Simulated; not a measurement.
Input and output of a single-point calculation on GaSb as a honeycomb monolayer (a plane-wave code, PBE0). The geometry is the r2SCAN minimum.

Input file:
```yaml
crystal:
  lattice:
    - [4.3260952118, 0.0, 0.0]
    - [-2.1630476059, 3.7465083526, 0.0]
    - [0.0, 0.0, 24.6]
  atoms:
    - { symbol: Ga, position: [0.3333333333, 0.6666666667, 0.320217401] }
    - { symbol: Sb, position: [0.6666666667, 0.3333333333, 0.3464492656] }
  periodic: [true, true, false]
kpoints:
  mp_grid: { grid: [6, 6, 1] }
  band_path:
    path: [[0.0, 0.0, 0.0], [0.5, 0.0, 0.0], [0.3333333333, 0.3333333333, 0.0]]
    npoints: 1
hamiltonian:
  xc: pbe0
scf:
  occupations: { method: fixed }
  n_extra_bands: 4
output:
  forces: true
  stress: true
  eigenvalues: true
```

It took 31 s on 1 × NVIDIA H100 80GB HBM3 with 2 threads of AMD EPYC 7R13 Processor (Zen 3), with other jobs on the host, load about 3.5 per core; peak host memory 3.4 GiB.

What the program printed (shortened):
```
Functional definition: PBE0
Crystal: 2 atoms, lattice volume = 398.711 Å³
Basis set: ecut = 420 eV, 7781 PW (Γ)
Bands: 18, of which v1, the nominal top of the filled ones, is band 14 counted from 1 (13 counted from 0)
Symmetry: 6 space group operations
Space group: P3m1 (ITA 156)
k-points: 7 of 36 (time reversal used)
[warm-up without exact exchange]
SCF iter   1: HF=-10267.037871 eV  Δρ=9.62e-4  dr2=1.31e-2
SCF iter   2: HF=-10267.043062 eV  Δρ=8.72e-4  dr2=2.28e-2
SCF iter   3: HF=-10267.039672 eV  Δρ=2.84e-4  dr2=1.20e-3
SCF iter   4: HF=-10267.040309 eV  Δρ=9.40e-5  dr2=5.38e-5
SCF 1 stopped early in 4 iterations: F = -10267.040424 eV  dr2 = 5.38e-5
[exact exchange on]
Exchange kernel: α = 0.2500, full range, Wigner–Seitz truncation, v(0) = 20344.3870 eV·Å³, q-mesh 6×6×1
SCF iter   1: HF=-10270.997603 eV  Δρ=4.10e-3  dr2=3.58e-2
preconditioner: auto → none  [insulator: Δε(μ)=2.111 eV  ℏωp=5.3 eV]
SCF iter   2: HF=-10270.985510 eV  Δρ=9.57e-4  dr2=1.26e-2
SCF iter   3: HF=-10270.984465 eV  Δρ=7.69e-4  dr2=8.02e-3
SCF iter   4: HF=-10270.997806 eV  Δρ=1.06e-3  dr2=3.56e-3
SCF iter   5: HF=-10270.997221 eV  Δρ=5.32e-4  dr2=5.96e-4
SCF iter   6: HF=-10270.997691 eV  Δρ=2.14e-4  dr2=2.29e-4
SCF iter   7: HF=-10270.997636 eV  Δρ=4.85e-5  dr2=1.72e-5
SCF iter   8: HF=-10270.997671 eV  Δρ=2.91e-5  dr2=4.72e-6
SCF 2 stopped early in 8 iterations: F = -10270.997667 eV  dr2 = 4.72e-6
hybrid outer 1: dexx = +1.733e-2 eV, tail = 6.88e-5 eV
SCF iter   1: HF=-10270.997469 eV  Δρ=1.74e-5  dr2=1.30e-6
SCF iter   2: HF=-10270.997470 eV  Δρ=8.62e-6  dr2=5.36e-7
SCF iter   3: HF=-10270.997471 eV  Δρ=5.44e-6  dr2=2.01e-7
SCF iter   4: HF=-10270.997471 eV  Δρ=2.07e-6  dr2=1.75e-8
SCF iter   5: HF=-10270.997471 eV  Δρ=7.18e-7  dr2=4.73e-9
SCF iter   6: HF=-10270.997471 eV  Δρ=1.68e-7  dr2=5.61e-10
SCF iter   7: HF=-10270.997471 eV  Δρ=2.14e-7  dr2=3.74e-10
SCF 3 converged in 7 iterations: F = -10270.997471 eV  dr2 = 3.74e-10
hybrid outer 2: dexx = +1.482e-6 eV, tail = 3.03e-8 eV, Δε = 4.40e-3 eV, ΔF = 1.29e-3 eV/Å
Free energy (F): -10270.997471 eV
Fermi energy:    -5.580438 eV
--- Forces (eV/Å), atoms counted from 1 ---
  atom   1  Ga      0.00000      0.00000      0.00332
  atom   2  Sb      0.00000      0.00000    -0.00298
--- 2D stress c σ (N/m, compression-positive) ---
        0.037105       0.000000       0.000000
        0.000000       0.037105       0.000000
        0.000000       0.000000       0.000000
  P = ½ c Tr σ = 0.0371 N/m
--- Band table (eV; the first three rows and the last of 7) ---
  k-point 0: bands = […, -22.9332, -22.9332, -16.7907, -8.3128, -5.7070, -5.7070, -3.3778, -1.3769, -0.0624, 0.0175]
  k-point 1: bands = […, -22.9353, -22.9286, -16.5098, -8.7411, -7.1974, -6.2060, -2.0324, -1.2198, 0.0972, 0.2612]
  k-point 2: bands = […, -22.9398, -22.9191, -15.7418, -10.8646, -6.9428, -6.7916, -2.5149, -1.5531, 0.4571, 1.1466]
  k-point 6: bands = […, -22.9443, -22.9116, -14.7312, -12.2391, -8.9072, -5.5804, -3.0885, 0.4424, 2.0148, 2.2870]
```

The rows of the band table are 0: (0, 0, 0) = Γ, 1: (0, 1/6, 0), 2: (0, 1/3, 0), 6: (1/3, 1/3, 0) = K.

The file bands.tsv (bands near the Fermi energy, numbered from 0, rounded):
```tsv
# k_distance	band_9	band_10	band_11	band_12	band_13	band_14	band_15	band_16	band_17
# fermi_ev = -5.580438
# [0, 0, 0] at k_distance = 0.000000
# [0.5, 0, 0] at k_distance = 0.838539
# [0.3333333333, 0.3333333333, 0] at k_distance = 1.322669
# levels_relative_to = fermi_ev
0.000	-17.353	-11.210	-2.732	-0.127	-0.127	2.203	4.204	5.518	5.598
0.839	-17.334	-9.521	-6.495	-1.654	-0.591	2.496	3.490	6.919	7.559
1.323	-17.331	-9.151	-6.659	-3.327	0.000	2.492	6.023	7.595	7.867
```
In order the rows are Γ, M, K.

PBE0 gives an indirect gap of 2.20 eV, from K to Γ; the least direct gap is 2.33 eV at Γ. The mean stress, 0.0 N/m, is small, and the program warns that its thresholds are loose for a hybrid's stress.

Note: simulated data, non-magnetic, for a generated structure that need not be the stable one.

No spin-orbit coupling is included; it can move band edges with weight on the heavy atoms by tenths of an eV.

The meshes of the hybrids are coarse, so their gaps aren't converged to the digits shown.
